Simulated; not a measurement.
## BaF₂, relaxed from a CdCl2-type start to space group Fm-3m (read at 0.02 Å)

**The experiment.** The Crystallography Open Database holds a cell as deposited of cubic BaF2 (space group Fm-3m), temperature not stated (1963): a = 6.200 Å, 19.86 Å³/atom.

Level of theory: DFT, PBE, scalar-relativistic, no spin polarisation; plane waves to 420 eV with PAW datasets, 10×10×10 k-mesh, Gaussian smearing of 0.05 eV; PAW files: the program's generated set soft_2.

```yaml
crystal:
  lattice:
    - [2.20786, 1.27471, 3.60875]
    - [-2.20786, 1.27471, 3.60875]
    - [0.00000, -2.54942, 3.60875]
  atoms:
    - { symbol: Ba, position: [0.00000, 0.00000, 0.00000] }
    - { symbol: F, position: [0.24993, 0.24993, 0.24993] }
    - { symbol: F, position: [0.75007, 0.75007, 0.75007] }
```

The start was a prototype's sites filled with these elements; the Crystallography Open Database holds the compound in this structure.

The geometry was relaxed with PBE and stays fixed; the gap of the first row includes a band path, the others are on their meshes. A negative pressure means that the level wants a smaller cell.

```
                       level    k-mesh  gap (eV)  P (GPa)  rough cost (core-min)
                         PBE  10×10×10      6.73      0.0                      –
                         LDA  10×10×10      6.36     -5.6                   0.12
                       HSE06     6×6×6      8.67     -1.0                    1.1
PBE with spin–orbit coupling  10×10×10      6.72      0.0                    1.1
                      PBEsol  10×10×10      6.61     -2.9                   0.12
```

Q: Give the gap and the pressure for r²SCAN (10×10×10, 500 eV).

A: Gap 7.31 eV, pressure -1.4 GPa; cost about 20 core-seconds.

**Why the levels differ.**

To first order a pressure P at this geometry moves the equilibrium volume by ΔV/V ≈ P/B0, with B0 = 54 GPa from PBE's equation of state: r²SCAN −1.44/53.8 = −2.7 %, about 19.8 Å³/atom; PBEsol −2.88/53.8 = −5.3 %, about 19.2 Å³/atom; LDA −5.60/53.8 = −10.4 %, about 18.2 Å³/atom; HSE06 −1.04/53.8 = −1.9 %, about 19.9 Å³/atom (from 20.31). These are estimates, not relaxations, and those over 6 % overshoot where the cell shrinks, since it stiffens.

The database's cell has 19.86 Å³/atom; among these estimates HSE06 comes closest, with r²SCAN about as close.

The pressures rise from LDA over PBEsol to PBE. The gradient terms favour an uneven density and so weaken the binding; PBEsol's are smaller than PBE's, and LDA has none.

Spin–orbit coupling leaves the gap on the mesh nearly as it is, so the states at the edges carry little orbital momentum on heavy atoms, or both edges shift alike.

HSE06 widens the gap from 6.73 to 8.67 eV (meshes differ): its quarter of short-range exact exchange removes part of the self-interaction that holds occupied states too high in PBE.

**Against experiment.** PBE gives 6.247 Å and 20.31 Å³/atom, +2.3 % in volume (+0.8 % in length) from the database's cell. PBE usually overestimates volumes by a few per cent. The static lattice also lacks zero-point motion and thermal expansion, roughly 1.1 to 2.8 % in volume at 300 K (room temperature assumed) by Grüneisen's rule, γ·3k_BT/(B0·V0) with γ of 1 to 2.5, so its own overestimate is larger than the figure.

Semilocal functionals underestimate band gaps, commonly by a third or more.

The hybrid's mesh is coarser. The hybrid's pressure is less tightly converged. Pressures are a third of the stress tensor's trace; costs are rough, on shared cores (Arm Neoverse V2).
